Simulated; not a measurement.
Free-standing sheet of PbI₂, relaxed with PBE+D3(BJ):

```yaml
crystal:
  lattice:
    - [4.55194, 0.00000, 0.00000]
    - [-2.27597, 3.94209, 0.00000]
    - [0.00000, 0.00000, 33.57278]
  periodic: [true, true, false]
  atoms:
    - { symbol: I, position: [0.00000, 0.00000, 0.44327] }
    - { symbol: Pb, position: [0.66667, 0.33333, 0.50000] }
    - { symbol: I, position: [0.33333, 0.66667, 0.55673] }
```

All runs: unnamed code, plane waves and PAW. First level: PBE+D3(BJ), scalar-relativistic. Plane waves to 420 eV, a k mesh through Γ of 6×6×1 on the computed 3-atom cell and Gaussian smearing (0.02 eV); no spin polarisation. The sheet is isolated along c (Coulomb cut-off).

* Band gap on the sampled k points: 2.59 eV
* Least direct gap: 2.93 eV
* Ionisation potential from the Kohn-Sham band edge: 6.33 eV
* Electron affinity from the Kohn-Sham band edge: 3.74 eV

Problem. What does PBE+D3(BJ) with spin-orbit coupling give at the same atoms (6×6×1 mesh, 420 eV)?

Solution. Band gap on the sampled k points 1.81 eV; least direct gap 2.04 eV; ionisation potential from the Kohn-Sham band edge 6.18 eV; electron affinity from the Kohn-Sham band edge 4.37 eV.

Spin-orbit coupling narrows the gap by 0.78 eV: against the vacuum the valence top moves by +0.15 eV and the conduction bottom by -0.63 eV.

Wall-clock times with 3 atoms in the input: PBE+D3(BJ) single point, 8.4 s; PBE+D3(BJ) single point with spin-orbit coupling, 35 s. They ran on 8 threads of Intel Xeon Platinum 8488C (Sapphire Rapids). The times give a sense of scale, and aren't a controlled comparison. The hosts were shared, so the times are rough. The program was a development build.
